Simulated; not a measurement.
Input

```yaml
crystal:
  lattice:
    - [0.0, 1.4764343023, 1.4764343023]
    - [1.4764343023, 0.0, 1.4764343023]
    - [1.4764343023, 1.4764343023, 0.0]
  atoms:
    - { symbol: C, position: [0.0, 0.0, 0.0] }
hamiltonian:
  xc: pbesol
  pseudopotentials:
    kind: paw
    paw:
      C: "pseudopotentials/C.paw"
basis:
  ecutwfc: 420
  fft_grid_basis: typed
kpoints:
  mp_grid: { grid: [20, 20, 20], shift: [0, 0, 0] }
magnetization:
  spin_polarized: false
scf:
  occupations: { method: fermi_dirac, width: 0.1 }
  lower_state_search: "off"
output:
  stress: true
```

Terminal output

```
Warning: the record states the generating functional pbe (its physics header spells it `PBE`), which answers neither for hamiltonian.xc's functional nor for the pbesol family's — results may be inconsistent (PPs are generated against a specific XC)
Engine: dft, aarch64-unknown-linux-gnu
Pseudopotentials: kind: paw
Pseudopotential: C, paw, valence charge 4, recommended cutoff 420 eV (normal) 
Functional definition: PBEsol
  exchange = pbesol_x
  correlation = pbesol_c
Crystal: 1 atoms, lattice volume = 6.437 Å³
Basis set: ecut = 420 eV, 137 PW (Γ)
Bands: 6, of which v1, the nominal top of the filled ones, is band 2 counted from 1 (1 counted from 0)
Symmetry: 48 space group operations
Space group: Fm-3m (ITA 225), of the structure as read, at distance tolerance 1.9e-5 Å
k-points: 256 of 8000
Non-local potential: C, projectors of the file, l = 0: 2, l = 1: 2, l = 2: 1
PAW form: soft (Blöchl's): semilocal exchange-correlation on the pseudo side does not see the compensation charge
PAW frozen core: C, regenerated for the run's functional, and the local potential with it (the file was generated under x = pbe(κ = 0.804, μ = 0.2195149727645171), c = pbe(β = 0.06672455060314922))
PAW one-centre angular grid: C, 110 points (default); XC on 64 Gauss nodes
Initial density: superposition of atomic densities (neutral atoms: chi_scale 0, normalization atom), corrected by the library's trained network
Initial wavefunctions: pseudopotential atomic-orbital guess
Functional: x = pbesol(κ = 0.804, μ = 0.12345679012345678), c = pbesol(β = 0.046)
SCF iter   1: F=—  HF=-242.200444 eV  |F-HF|=—  |Δ(HF+E_count)|=         —  Δρ=7.01e-3  dr2=1.70e-3  ethr=1.77e-3  ⟨swp⟩=4.8  Hψ=11866  notcnv=0
SCF iter   2: F=—  HF=-242.199773 eV  |F-HF|=—  |Δ(HF+E_count)|=   6.71e-4  Δρ=3.09e-3  dr2=3.25e-4  ethr=4.25e-5  ⟨swp⟩=1.0  Hψ=3584  notcnv=0
SCF iter   3: F=—  HF=-242.199699 eV  |F-HF|=—  |Δ(HF+E_count)|=   7.41e-5  Δρ=3.80e-4  dr2=5.17e-6  ethr=8.13e-6  ⟨swp⟩=2.1  Hψ=1999  notcnv=0
SCF iter   4: F=—  HF=-242.199698 eV  |F-HF|=—  |Δ(HF+E_count)|=   1.34e-6  Δρ=6.57e-5  dr2=1.55e-7  ethr=1.29e-7  ⟨swp⟩=2.2  Hψ=2000  notcnv=0
iter 5 did not close the SCF: its close was put off for the readings that it lacked (scf_convergence_deferred on its scf_iter line)
SCF iter   5: F=-242.199698 eV  HF=-242.199698 eV  |F-HF|=2.76e-9  |Δ(HF+E_count)|=   3.90e-8  Δρ=1.29e-5  dr2=6.27e-9  ethr=3.89e-9  ⟨swp⟩=2.0  Hψ=1964  notcnv=0
SCF iter   6: F=-242.199698 eV  HF=-242.199698 eV  |F-HF|=2.92e-11  |Δ(HF+E_count)|=   2.01e-9  Δρ=1.26e-6  dr2=6.13e-11  ethr=1.57e-10  ⟨swp⟩=1.0  Hψ=4256  notcnv=0
SCF 1 converged in 6 iterations: F = -242.199698 eV  dr2 = 6.13e-11
SCF converged after 6 iterations
Free energy (F): -242.199698 eV
Harris-Foulkes:  -242.199698 eV  (|F-HF|=2.92e-11)
Internal energy: -242.186807 eV  (E = F + TS)
E sigma→0 (E₀):  -242.193252 eV
Entropy (-TS):   -0.012890 eV (-12.890 meV/atom)
Fermi energy:    12.581896 eV
--- Per-component energies (eV) ---
  E_band       = 18.974594
  E_kinetic    = 79.934104
  E_local      = -36.323571  (includes V_loc(G=0)·N_el)
  E_nonlocal   = 28.661919
  E_hartree    = 4.484260
  E_xc         = -46.747776
  E_vxc        = -58.053116  (∫ρ·V_xc dr)
  E_paw        = -93.352433  (= ΣΔE_a)
  E_vpaw       = -4.213296  (= ΣTr[D̂ρ^β])
  E_aug_tail   = 0.000002  (compensation charges beyond the density's cutoff)
  E_ewald      = -178.864412
  E_core_change = 0.021101  (= ΣΔE_core)
  E_smearing   = -0.012890  (= −TS)
  E_closure    = 0.000000  (closes the sum)
  Σ components = -242.199698   (vs F -242.199698, Δ=0.00e0)
--- Stress (GPa, compression-positive) ---
       16.459668       0.000000       0.000000
        0.000000      16.459668       0.000000
        0.000000       0.000000      16.459668
  P = ⅓ Tr σ = 16.4597 GPa (164.597 kbar)
```

Timing: the PBEsol equation of state behind this took 0.46 s (wall time) on 2 threads (processor not recorded). The program was a development build.
